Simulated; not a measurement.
## Replacing Si by Sb in BaLi2Mg2Si2

```
CELL_PARAMETERS angstrom
4.53826 0.00000 0.00000
-2.26913 3.93024 0.00000
0.00000 -2.62016 8.58331
ATOMIC_POSITIONS crystal
Ba 0.00000 0.00000 0.00000
Mg 0.86435 0.72870 0.59305
Mg 0.13565 0.27130 0.40695
Li 0.42960 0.85920 0.28880
Li 0.57040 0.14080 0.71120
Si 0.75706 0.51412 0.27118
Si 0.24294 0.48588 0.72882
```

All energies were calculated with an electronic-structure code (r2SCAN; 500 eV; 7×7×7 Γ-centred mesh; methfessel-paxton occupations of width 0.190 eV). Spin: none. Single points at fixed atoms.

Now every Si is replaced by Sb on the same fractional sites, and the cell goes from 21.87 to 26.72 Å³ an atom (a = 4.851 Å, b = 4.851 Å, c = 9.594 Å, α = 104.65°, β = 90.00°, γ = 120.00°; 6×6×6 Γ-centred mesh, methfessel-paxton occupations of width 0.016 eV).

Problem. Give the results for both cells and read them.

Solution. The runs give:

```csv
quantity,BaLi2Mg2Si2,BaLi$_{2}$Mg$_{2}$Sb$_{2}$
pressure (GPa),1.2,-1.5
formation energy (eV/atom),-0.366,-0.612
```

Mean Bader charges in e: Si -2.93 becomes Sb -2.80; Ba +1.21 → +1.10, Mg +1.48 → +1.41, Li +0.84 → +0.84. Sb is more electronegative than Si (Pauling 2.05 against 1.90) and has 1 outer electron more; its site ends 0.13 e more positive. Neither shows a clear gap on its mesh. At these unrelaxed cells the formation energy of BaLi$_{2}$Mg$_{2}$Sb$_{2}$ is the lower, by 0.25 eV an atom.

Origins: BaLi2Mg2Si2, a known structure type with other elements put in, at an estimated volume; BaLi2Mg2Sb2, a known structure type with other elements put in, at an estimated volume. An invented cell need not be a known compound.

Caveats: atoms and cells are not relaxed; wide smearing; pressure is positive in compression; a dash marks a value that doesn't apply or isn't given.

Time and hardware: of two timed runs behind this (inputs of 7 atoms), the shorter took 66 s of wall time and the longer 1.8 min, on one thread (processor not recorded). The program was a development build.
